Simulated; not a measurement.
An input:

```yaml
crystal:
  lattice:
    - [0.0, 3.9632406875, 3.9632406875]
    - [3.9632406875, 0.0, 3.9632406875]
    - [3.9632406875, 3.9632406875, 0.0]
  atoms:
    - { symbol: Cs, position: [0.0, 0.0, 0.0] }
hamiltonian:
  xc: blyp
  pseudopotentials:
    kind: paw
    paw:
      Cs: "pseudopotentials/Cs.paw"
basis:
  ecutwfc: 420
  fft_grid_basis: typed
kpoints:
  mp_grid: { grid: [11, 11, 11], shift: [0, 0, 0] }
magnetization:
  spin_polarized: false
scf:
  occupations: { method: fermi_dirac, width: 0.1 }
```

Terminal output

```
Engine: dft, x86_64-unknown-linux-gnu
Pseudopotentials: kind: paw
Pseudopotential: Cs, paw, valence charge 9, recommended cutoff 420 eV (normal) 
Functional definition: BLYP
  parameter beta = 0.0042
  parameter a = 0.04918
  parameter b = 0.132
  parameter c = 0.2533
  parameter d = 0.349
  exchange = b88_x(beta = beta)
  correlation = lyp_c(a = a, b = b, c = c, d = d)
Crystal: 1 atoms, lattice volume = 124.503 Å³
Basis set: ecut = 420 eV, 2421 PW (Γ), exchange–correlation on 80×80×80 points (8 copies of the dense FFT grid, shifted against one another)
Bands: 9, of which v1, the nominal top of the filled ones, is band 5 counted from 1 (4 counted from 0)
Symmetry: 48 space group operations
Space group: Fm-3m (ITA 225), of the structure as read, at distance tolerance 5.0e-5 Å
k-points: 56 of 1331
Non-local potential: Cs, projectors of the file, l = 0: 3, l = 1: 2, l = 2: 2, l = 3: 2
PAW form: soft (Blöchl's): semilocal exchange-correlation on the pseudo side does not see the compensation charge
PAW frozen core: Cs, regenerated for the run's functional, and the local potential with it (the file was generated under x = pbe(κ = 0.804, μ = 0.2195149727645171), c = pbe(β = 0.06672455060314922))
PAW one-centre angular grid: Cs, 194 points (default); XC on 64 Gauss nodes
Initial density: superposition of atomic densities (neutral atoms: chi_scale 0, normalization atom), corrected by the library's trained network
Initial wavefunctions: pseudopotential atomic-orbital guess
Functional: x = b88, c = lyp
SCF iter   1: F=—  HF=-5689.413386 eV  |F-HF|=—  |Δ(HF+E_count)|=         —  Δρ=1.14e-3  dr2=1.38e-3  ethr=1.77e-3  ⟨swp⟩=5.9  Hψ=4051  notcnv=0
SCF iter   2: F=—  HF=-5689.415207 eV  |F-HF|=—  |Δ(HF+E_count)|=   1.82e-3  Δρ=7.29e-4  dr2=7.08e-4  ethr=1.53e-5  ⟨swp⟩=2.2  Hψ=1237  notcnv=0
SCF iter   3: F=—  HF=-5689.417203 eV  |F-HF|=—  |Δ(HF+E_count)|=   2.00e-3  Δρ=1.74e-4  dr2=1.00e-4  ethr=7.87e-6  ⟨swp⟩=3.0  Hψ=902  notcnv=0
SCF iter   4: F=—  HF=-5689.417519 eV  |F-HF|=—  |Δ(HF+E_count)|=   3.16e-4  Δρ=8.47e-5  dr2=3.09e-5  ethr=1.11e-6  ⟨swp⟩=3.0  Hψ=817  notcnv=0
SCF iter   5: F=—  HF=-5689.417592 eV  |F-HF|=—  |Δ(HF+E_count)|=   7.24e-5  Δρ=5.06e-5  dr2=6.44e-6  ethr=3.44e-7  ⟨swp⟩=3.0  Hψ=761  notcnv=0
SCF iter   6: F=—  HF=-5689.417619 eV  |F-HF|=—  |Δ(HF+E_count)|=   2.70e-5  Δρ=1.59e-5  dr2=6.92e-7  ethr=7.15e-8  ⟨swp⟩=2.7  Hψ=758  notcnv=0
SCF iter   7: F=—  HF=-5689.417626 eV  |F-HF|=—  |Δ(HF+E_count)|=   7.59e-6  Δρ=1.22e-5  dr2=2.46e-7  ethr=7.68e-9  ⟨swp⟩=2.7  Hψ=782  notcnv=0
SCF iter   8: F=-5689.417627 eV  HF=-5689.417627 eV  |F-HF|=7.84e-8  |Δ(HF+E_count)|=   5.79e-7  Δρ=1.34e-6  dr2=2.53e-9  ethr=1.11e-9  ⟨swp⟩=3.0  Hψ=1118  notcnv=0
SCF 1 converged in 8 iterations: F = -5689.417627 eV  dr2 = 2.53e-9
SCF converged after 8 iterations
Free energy (F): -5689.417627 eV
Harris-Foulkes:  -5689.417627 eV  (|F-HF|=7.84e-8)
Internal energy: -5689.376681 eV  (E = F + TS)
E sigma→0 (E₀):  -5689.397154 eV
Entropy (-TS):   -0.040946 eV (-40.946 meV/atom)
Fermi energy:    2.322025 eV
--- Per-component energies (eV) ---
  E_band       = -92.778225
  E_kinetic    = 140.304613
  E_local      = -408.716652  (includes V_loc(G=0)·N_el)
  E_nonlocal   = 30.728874
  E_hartree    = 143.830143
  E_xc         = -170.327822
  E_vxc        = -121.232393  (∫ρ·V_xc dr)
  E_paw        = -5087.952682  (= ΣΔE_a)
  E_vpaw       = -21.523604  (= ΣTr[D̂ρ^β])
  E_aug_tail   = -0.000001  (compensation charges beyond the density's cutoff)
  E_ewald      = -337.328205
  E_core_change = 0.085052  (= ΣΔE_core)
  E_smearing   = -0.040946  (= −TS)
  E_closure    = 0.000000  (closes the sum)
  Σ components = -5689.417627   (vs F -5689.417627, Δ=0.00e0)
```

Run time: the run behind this took 1.1 s on 2 threads (processor not recorded). The program was a development build.
